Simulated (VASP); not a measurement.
Crystal: LaSe.

```
CELL_PARAMETERS angstrom
0.00000 3.02475 3.02475
3.02475 0.00000 3.02475
3.02475 3.02475 0.00000
ATOMIC_POSITIONS crystal
La 0.00000 0.00000 0.00000
Se 0.50000 0.50000 0.50000
```

The cell was built by a generator and needn't be a form met in nature.

```yaml
Program: VASP 6.6.1
Task: relaxation of cell and atoms
Functional: r2SCAN
Potentials_or_basis: VASP PAW PBE potentials, release 64 (La, Se)
Cutoff: 600 eV
k_mesh: 10 × 10 × 10
Occupations: fermi-dirac, width 0.034 eV
Spin: no spin polarisation
```

At the start: pressure 2.0 GPa; volume 27.67 Å³/atom.

Question: How do energy, volume and symmetry change on relaxing?

Answer: Over 3 steps the energy falls by 4.5 meV/atom and the volume is 28.41 Å³/atom (+2.7 %); space group Fm-3m (No. 225, to 0.05 Å).

Step by step:
```
step  energy change (eV)  largest force (eV/Å)  pressure (GPa)  volume (Å³)
   1              0.0000                0.0000            2.03        55.35
   2             -0.0017                0.0000           -1.66        58.21
   3             -0.0091                0.0000            0.00        56.82
```

Final structure:
```
CELL_PARAMETERS angstrom
0.00000 3.05140 3.05140
3.05140 0.00000 3.05140
3.05140 3.05140 0.00000
ATOMIC_POSITIONS crystal
La 0.00000 0.00000 0.00000
Se 0.50000 0.50000 0.50000
```

Caveat: the PAW data sets were made with another functional, which shifts forces and pressure a little.

Cost: the r2SCAN cell relaxation behind this (2 atoms in its input) took 5.8 min of wall time on one MPI rank of Intel Xeon Platinum 8488C (Sapphire Rapids). Launch command: `mpirun -np 1 vasp_std > vasp.out`. The host was shared, so the time is rough.
